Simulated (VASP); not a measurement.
# Settings for ZnSe: relaxation of the cell

ZnSe, F-43m (no. 216), 2 atoms in the cell. LAK; PAW potentials Se, Zn (PBE set). VASP 6.6.1. The cell is changed on purpose: volume scaled by 1.1.

Wanted: cell volume within 1 %; lattice lengths within 0.4 %; shortest distances from each atom, periodic images included within 0.02 Å.

What the run is for: cell.

Caution: the series after EDIFF ran at its loose choice, so their scatter is partly unfinished convergence.

The series start from Plane-wave cutoff (eV): 410; k-point mesh: 5 × 5 × 5; Relaxation passes: 2; Ionic threshold (EDIFFG): -0.005; Electronic threshold (eV): 1e-6; Precision mode (PREC): Accurate; Relaxation algorithm: IBRION=2 POTIM=0.5. Each series keeps the choices made before it, and each single choice may use up half of a tolerance. Times cover all steps of a run.

## Plane-wave cutoff (eV)

| Plane-wave cutoff (eV) | Cell volume (Å³) | Lattice lengths, largest deviation against the largest value | Shortest distances from each atom, periodic images included, largest deviation (Å) | Time (s) |
|---|---|---|---|---|
| 280 | 47.38 | 0.16 % | 0.004 | 79 |
| 320 | 47.52 | 0.065 % | 0.002 | 83 |
| 360 | 47.55 | 0.039 % | 0.001 | 115 |
| 410 | 47.59 | 0.011 % | 0.000 | 185 |
| 480 | 47.59 | 0.013 % | 0.000 | 140 |
| 580 | 47.59 | 0.0096 % | 0.000 | 117 |
| 720 (reference) | 47.61 | 0 % | 0.000 | 282 |

Chosen: 280, the loosest value from which every tighter one stays within half of the tolerance.

## k-point mesh

| k-point mesh | Cell volume (Å³) | Lattice lengths, largest deviation against the largest value | Shortest distances from each atom, periodic images included, largest deviation (Å) | Time (s) |
|---|---|---|---|---|
| 3 × 3 × 3 | 47.98 | 0.43 % | 0.011 | 61 |
| 4 × 4 × 4 | 47.53 | 0.11 % | 0.003 | 127 |
| 5 × 5 × 5 | 47.38 | 0.0059 % | 0.000 | 79 |
| 7 × 7 × 7 | 47.37 | 0.0022 % | 0.000 | 82 |
| 8 × 8 × 8 (reference) | 47.37 | 0 % | 0.000 | 93 |

Chosen: 4 × 4 × 4.

The chosen value ran slower here than the next tighter one.

## Relaxation passes

| Relaxation passes | Cell volume (Å³) | Lattice lengths, largest deviation against the largest value | Shortest distances from each atom, periodic images included, largest deviation (Å) | Time (s) |
|---|---|---|---|---|
| 1 | 47.63 | 0.066 % | 0.002 | 48 |
| 2 | 47.53 | 0.0057 % | 0.000 | 127 |
| 3 (reference) | 47.54 | 0 % | 0.000 | 199 |

Chosen: 1.

## Ionic threshold (EDIFFG)

| Ionic threshold (EDIFFG) | Cell volume (Å³) | Lattice lengths, largest deviation against the largest value | Shortest distances from each atom, periodic images included, largest deviation (Å) | Time (s) |
|---|---|---|---|---|
| -0.05 | 47.56 | 0.064 % | 0.002 | 37 |
| -0.02 | 47.68 | 0.021 % | 0.001 | 52 |
| -0.01 | 47.68 | 0.021 % | 0.001 | 43 |
| -0.005 | 47.63 | 0.012 % | 0.000 | 48 |
| -0.002 (reference) | 47.65 | 0 % | 0.000 | 56 |

Chosen: -0.05.

## Electronic threshold (eV)

| Electronic threshold (eV) | Cell volume (Å³) | Lattice lengths, largest deviation against the largest value | Shortest distances from each atom, periodic images included, largest deviation (Å) | Time (s) |
|---|---|---|---|---|
| 0.0001 | 47.59 | 0.023 % | 0.001 | 26 |
| 1e-5 | 47.56 | 0.0037 % | 0.000 | 31 |
| 1e-6 | 47.56 | 0.00074 % | 0.000 | 37 |
| 1e-7 (reference) | 47.55 | 0 % | 0.000 | 46 |

Chosen: 0.0001.

## Precision mode (PREC)

| Precision mode (PREC) | Cell volume (Å³) | Lattice lengths, largest deviation against the largest value | Shortest distances from each atom, periodic images included, largest deviation (Å) | Time (s) |
|---|---|---|---|---|
| Normal | 47.77 | 0.13 % | 0.003 | 29 |
| Accurate (reference) | 47.59 | 0 % | 0.000 | 26 |

Chosen: Normal.

## Relaxation algorithm

| Relaxation algorithm | Cell volume (Å³) | Lattice lengths, largest deviation against the largest value | Shortest distances from each atom, periodic images included, largest deviation (Å) | Time (s) |
|---|---|---|---|---|
| IBRION=2 POTIM=0.5 | 47.77 | 0 % | 0.000 | 29 |
| IBRION=2 POTIM=0.2 | 47.69 | 0.053 % | 0.001 | 28 |
| IBRION=1 POTIM=0.5 | 47.59 | 0.13 % | 0.003 | 30 |
| IBRION=1 POTIM=0.2 | 47.73 | 0.026 % | 0.001 | 27 |

Chosen: IBRION=2 POTIM=0.5; no other choice that stays within half of the tolerance saves 30 % of the time.

## All choices together

| Input | Cell volume (Å³) | Lattice lengths, largest deviation against the largest value | Shortest distances from each atom, periodic images included, largest deviation (Å) | Time (s) |
|---|---|---|---|---|
| the program's defaults (naive) | 47.77 | 0.12 % | 0.003 | 14 |
| chosen settings | 47.77 | 0.12 % | 0.003 | 29 |
| reference settings throughout | 47.6 | 0 % | 0.000 | 528 |

The tolerance is met.

Values of the reference run: Lattice lengths: 4.068, 4.068, 4.068 Å; Shortest distances from each atom, periodic images included: 2.491, 2.491, 2.491, 2.491, 2.491, 2.491, 2.491, 2.491 Å.

## The input

INCAR.step1:
```
SYSTEM = ZnSe
METAGGA  = LAK            ! meta-GGA
ISMEAR   = 0              ! smearing method
SIGMA    = 0.03           ! smearing width, eV
LWAVE    = .False.        ! write WAVECAR
LCHARG   = .False.        ! write CHGCAR
NSW      = 80             ! ionic steps
PREC     = Normal         ! precision mode
LASPH    = .True.         ! aspherical terms in the spheres
LREAL    = .False.        ! projectors in reciprocal space
ALGO     = Normal         ! electronic algorithm
EDIFF    = 1E-4           ! SCF threshold, eV
NELM     = 120            ! most SCF steps
GGA_COMPAT= .False.      
IBRION   = 2              ! ionic algorithm
ISIF     = 3              ! what is computed and relaxed
EDIFFG   = -0.05          ! ionic threshold
NELMIN   = 4            
ENCUT    = 280            ! plane-wave cutoff, eV
EFERMI   = MIDGAP       
LMIXTAU  = .True.       
KPAR     = 2            
POTIM    = 0.5            ! step
```

INCAR.step2, as INCAR.step1 but for:
```
- NSW = 80
- IBRION = 2
- ISIF = 3
- EDIFFG = -0.05
- NELMIN = 4
- POTIM = 0.5
+ ISIF = 2
```

KPOINTS:
```
Automatic mesh
0
Gamma
  4 4 4
  0 0 0
```

POSCAR.step1:
```
ZnSe
1.0
    0.0000000000      2.9252753912      2.9252753912
    2.9252753912      0.0000000000      2.9252753912
    2.9252753912      2.9252753912      0.0000000000
Se Zn
1 1
Direct
    0.7500000000      0.7500000000      0.7500000000
    0.0000000000      0.0000000000      0.0000000000
```

Commands (each step's output is kept before the next begins):
```
cat potpaw_PBE.64/Se/POTCAR potpaw_PBE.64/Zn/POTCAR > POTCAR
cp INCAR.step1 INCAR
cp POSCAR.step1 POSCAR
mpirun -np 2 vasp_std > vasp.out
cp CONTCAR POSCAR
cp INCAR.step2 INCAR
mpirun -np 2 vasp_std > vasp.out
```

The naive input happens to agree within the tolerance here, in 14 s.

The chosen input took VASP 6.6.1 29 s on 2 cores (Intel Xeon 6975P-C (Granite Rapids)), a shared host.

## An input that fails: too few ionic steps

It ends without the result that was asked for.

Changes against the starting input:
```
(steps 1 and 2)
- NSW = 80
- NELM = 120
+ NSW = 2
+ NELM = 65
```
